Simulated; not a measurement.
Computed with an electronic-structure code, DFT PBE, scalar-relativistic, plane waves, PAW. All cells share a 420 eV cutoff and Γ-centred k meshes spaced about 0.3 Å⁻¹ or finer (0.25 for metals, 2π included). No spin polarisation.

These are static total energies at zero pressure.

Compare these two cells of Ga2Ge2Se3, each relaxed at this level.

A.

```xyz
14
Lattice="-4.3700 4.3700 4.3700 4.3700 -4.3700 4.3700 4.3700 4.3700 -4.3700" Properties=species:S:1:pos:R:3 pbc="T T T"
Ga    1.6509    1.6509    1.6509
Ga   -1.6509    2.7192    1.6509
Ga    1.6509   -1.6509    2.7192
Ga    2.7192    1.6509   -1.6509
Ge    4.7065   -0.3365    0.3365
Ge    4.0335    4.0335    4.0335
Ge    0.3365    4.7065   -0.3365
Ge   -0.3365    0.3365    4.7065
Se    4.3700    2.1850    1.2254
Se   -2.1850    3.1447    4.3700
Se    3.1447    4.3700   -2.1850
Se    4.3700   -2.1850    3.1447
Se    2.1850    1.2254    4.3700
Se    1.2254    4.3700    2.1850
```

B.

```xyz
7
Lattice="7.1873 -1.9656 0.0000 7.1873 1.9656 0.0000 -0.7451 0.0000 5.9066" Properties=species:S:1:pos:R:3 pbc="T T T"
Ga    8.4096    0.0000    1.8617
Ga    5.2198    0.0000    4.0449
Ge    1.2304    0.0000    5.4570
Ge   12.3990    0.0000    0.4496
Se    3.8737    0.0000    1.5348
Se    9.7557    0.0000    4.3718
Se   -0.3726    0.0000    2.9533
```

Question: Which would you expect to be lower, and how large is the difference?

Answer: B is lower, by 109 meV/atom. A has space group I2_13 (No. 199), 23.8 Å³/atom and a gap of 0.10 eV on its mesh; B has space group C2/m (No. 12), 23.8 Å³/atom and no gap. Counting Ge or Se atoms around Ga (for each partner element, those within 1.25 times its shortest distance or 1.15 times the sum of covalent radii, where it is the nearest in units of that sum or under 1.3; a plus sign parts groups by distance over the sum of covalent radii), A has Ga 3+3 and B has Ga 7. Both come from trial cells of a structure search, whose lowest cell (P3m1, 26.0 Å³/atom) lies 24 meV/atom below the lower of the two.

Kohn–Sham gaps at this level usually fall short of measured ones. Small gaps are read on the mesh alone, and bands can cross between its points. Cells relaxed within their symmetry can be saddle points. Some structure types and database cells were kept out of the candidates from the start, so a known form may be missing.

Cost: 3 of the runs behind this (PBE cell relaxation; inputs of 7 to 14 atoms) took 2.3 to 15 min of wall time each, on one thread of Intel Xeon at 2.7 GHz. Launch command: `dft run input.yaml --threads 1 --pin off --max-ram 2560MiB --backend cpu --events-out ev --progress --plain --runs-dir out`. The hosts were shared, and the program was a development build.
